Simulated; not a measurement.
**CuO single point**

Input file of the program:

```yaml
crystal:
  lattice:
    - [4.27217595, 2.13608797, 2.13608797]
    - [2.13608797, 4.27217595, 2.13608797]
    - [2.13608797, 2.13608797, 4.27217595]
  atoms:
    - { symbol: Cu, position: [0.0, 0.0, 0.0], spin: 1.0 }
    - { symbol: Cu, position: [0.5, 0.5, 0.5], spin: 1.0 }
    - { symbol: O, position: [0.25, 0.25, 0.25] }
    - { symbol: O, position: [0.75, 0.75, 0.75] }
kpoints:
  mp_grid: { grid: [7, 7, 7], shift: [0, 0, 0] }
  band_path:
    path:
      - [0.0, 0.0, 0.0]
      - [0.5, 1.0, 0.5]
      - [0.875, 1.25, 0.875]
      - [1.125, 1.125, 0.75]
      - [0.0, 0.0, 0.0]
      - [1.0, 1.0, 1.0]
      - [1.0, 1.25, 0.75]
      - [0.5, 1.0, 0.5]
    npoints: 8
magnetization:
  spin_polarized: true
scf:
  occupations: { method: fermi_dirac }
  lower_state_search: "off"
  max_iter: 200
hamiltonian:
  pseudopotentials: { kind: paw }
  xc: lda
basis:
  ecutwfc: 420
  fft_grid_basis: typed
output:
  forces: true
  stress: true
  eigenvalues: true
  bader: true
  populations: true
  elf: true
  write_potential: true
  volumetric_format: npy
  dos:
    e_range: [-12, 8]
    de: 0.05
    projected: { site_lists: { Cu: [Cu], O: [O] } }
checkpoint:
  read: saved_state
```

The saved state is an earlier solution for the same cell, perhaps on another mesh. The state carries no moments; the state need not be the lowest.

Excerpt of what it printed:

```
Pseudopotentials: kind: paw
Pseudopotential: Cu, paw, valence charge 19, recommended cutoff 420 eV (normal), Cu.paw
Pseudopotential: O, paw, valence charge 6, recommended cutoff 420 eV (normal), O.paw
Functional definition: SPW92
  exchange = slater_x
  correlation = pw_c
Crystal: 4 atoms, lattice volume = 38.987 Å³
Basis set: ecut = 420 eV, 731 PW (Γ)
Bands: 32, of which v1, the nominal top of the filled ones, is band 25 counted from 1 (24 counted from 0)
Symmetry: 24 space group operations
Space group: Fm-3m (ITA 225), of the structure as read, at distance tolerance 3.4e-5 Å
Magnetic group: BNS 225.116 (UNI 1618), of the structure as read, at distance tolerance 3.4e-5 Å
k-points: 44 of 343
Initial density: read from a saved state, or passed on in memory by an earlier SCF of this step, an earlier step, the calling program or the single point that the run made first
Starting moments: Σ|m| = 2 μB on 2 of 4 sites; this step starts from the density that it was given
Functional: x = slater, c = lda
SCF iter   1: F=—  Δρ=1.55e-2  dr2=4.52e-3  dr2_m=2.99e-2  M=0.004 μB ∫|m|=0.013 μB
SCF iter   2: F=—  Δρ=1.10e-2  dr2=2.28e-3  dr2_m=1.47e-2  M=0.005 μB ∫|m|=0.009 μB
SCF iter   3: F=—  Δρ=4.69e-3  dr2=2.18e-5  dr2_m=7.12e-3  M=0.005 μB ∫|m|=0.008 μB
SCF iter   4: F=—  Δρ=3.14e-3  dr2=1.95e-6  dr2_m=3.50e-3  M=0.005 μB ∫|m|=0.007 μB
SCF iter   5: F=—  Δρ=2.20e-3  dr2=1.06e-6  dr2_m=1.72e-3  M=0.005 μB ∫|m|=0.006 μB
SCF iter   6: F=—  Δρ=6.26e-5  dr2=3.25e-7  dr2_m=1.15e-6  M=0.004 μB ∫|m|=0.005 μB
SCF iter   7: F=—  Δρ=5.70e-5  dr2=4.99e-8  dr2_m=9.57e-7  M=0.004 μB ∫|m|=0.004 μB
SCF iter   8: F=—  Δρ=5.04e-5  dr2=2.04e-8  dr2_m=8.09e-7  M=0.004 μB ∫|m|=0.004 μB
SCF iter   9: F=—  Δρ=3.36e-5  dr2=1.21e-7  dr2_m=2.37e-7  M=0.002 μB ∫|m|=0.002 μB
SCF iter  10: F=—  Δρ=2.44e-5  dr2=2.06e-7  dr2_m=4.78e-8  M=0.001 μB ∫|m|=0.001 μB
SCF iter  11: F=-14218.5475 eV  Δρ=6.29e-6  dr2=3.69e-9  dr2_m=1.20e-8  M=0.000 μB ∫|m|=0.000 μB
SCF iter  12: F=-14218.5475 eV  Δρ=3.63e-6  dr2=6.18e-9  dr2_m=9.54e-10  M=-0.000 μB ∫|m|=0.000 μB
SCF iter  13: F=-14218.5475 eV  Δρ=5.20e-7  dr2=9.34e-11  dr2_m=3.82e-11  M=-0.000 μB ∫|m|=0.000 μB
Magnetization:  0.0000 μB (25.0000 up, 25.0000 down)
Absolute magnetization: 0.0000 μB (∫|ρ↑−ρ↓|, with the PAW one-centre terms)
Spin contamination: 0.0000 ħ² per cell (⟨S²⟩ above its minimum at these occupations)
Per-site moments (μB) at R_I (Å): [(-2.252e-6, 0.8811), (-2.252e-6, 0.8811), (-2.959e-6, 0.8811), (-2.959e-6, 0.8811)]
Free energy (F): -14218.5475 eV
Harris-Foulkes:  -14218.5475 eV  (|F-HF|=9.28e-11)
Internal energy: -14218.4318 eV  (E = F + TS)
E sigma→0 (E₀):  -14218.4897 eV
Entropy (-TS):   -0.1157 eV (-28.916 meV/atom)
Fermi energy:    12.1591 eV
--- Per-component energies (eV) ---
  E_band       = -823.7044
  E_kinetic    = 937.4201
  E_local      = -9295.5423  (includes V_loc(G=0)·N_el)
  E_nonlocal   = 897.2336
  E_hartree    = 4015.7596
  E_xc         = -318.4233
  E_vxc        = -411.2974  (∫ρ·V_xc dr)
  E_paw        = -3483.4608  (= ΣΔE_a)
  E_vpaw       = -983.0423  (= ΣTr[D̂ρ^β])
  E_aug_tail   = 0.0046  (compensation charges beyond the density's cutoff)
  E_ewald      = -6972.5165
  E_core_change = 1.0932  (= ΣΔE_core)
  E_smearing   = -0.1157  (= −TS)
--- Stress (GPa, compression-positive) ---
      -18.6886      -0.0725      -0.0725
       -0.0725     -18.6886      -0.0725
       -0.0725      -0.0725     -18.6886
  P = ⅓ Tr σ = -18.6886 GPa (-186.886 kbar)
--- Bader charges: 4 sites ---
  site symbol  charge [e]  shift [e]    m [muB]
     0     Cu      1.0193     0.0014     0.0000
     1     Cu      1.0193     0.0014     0.0000
     2      O     -1.0193     0.0014     0.0000
     3      O     -1.0193     0.0014     0.0000
```

Absolute energies hang on the potentials; compare differences alone.

Origin: a known structure type with other elements, at an estimated volume, so it need not be a known compound. Caveats: the k mesh is coarse if the cell is a metal; atoms or cell far from equilibrium.

Run time: the run behind this (4 atoms in its input) needed 30 s of wall time on one thread (processor not recorded). The program was a development build.
